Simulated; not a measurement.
All numbers below come from DFT PBE, scalar-relativistic, plane waves, PAW. All cells share a 420 eV cutoff and Γ-centred k meshes spaced at most about 0.3 Å⁻¹ (about 0.25 or finer for metals, 2π included). No spin polarisation.

Temperature and zero-point effects are left out.

Two relaxed structures of Al6W:

A.

```
Al W
1.0
     5.62217    0.00000    0.00000
     0.00000    5.62217    0.00000
     0.00000    0.00000    3.75515
Al W
6 1
Cartesian
  4.2598 4.2598 0.0000
  1.3624 1.3624 0.0000
  1.3624 4.2598 0.0000
  4.2598 1.3624 0.0000
  2.8111 0.0000 1.8776
  0.0000 2.8111 1.8776
  2.8111 2.8111 1.8776
```

B.

```
Al W
1.0
    -1.40471    1.40471   14.25376
     1.40471   -1.40471   14.25376
     1.40471    1.40471  -14.25376
Al W
6 1
Direct
  0.85706 0.85706 0.00000
  0.43043 0.43043 0.00000
  0.71481 0.71481 0.00000
  0.28519 0.28519 0.00000
  0.14294 0.14294 0.00000
  0.56958 0.56958 0.00000
  0.00000 0.00000 0.00000
```

Problem. Which is lower in energy, and by how much?

Solution. A is lower, by 112 meV/atom. A has space group P4/mmm (No. 123), 17.0 Å³/atom and no gap on its mesh; B has Al and W ordered on fcc sites, space group I4/mmm (No. 139), 16.1 Å³/atom and no gap. Counting all near atoms (those within 1.25 times the shortest distance at each site), A has Al 10, W 12 and B has Al 12, W 12. The lower one is the more open, so pressure narrows the difference. Both come from invented guesses.

Spin–orbit coupling, which can matter for W, is left out. Cells relaxed within their symmetry can be saddle points.
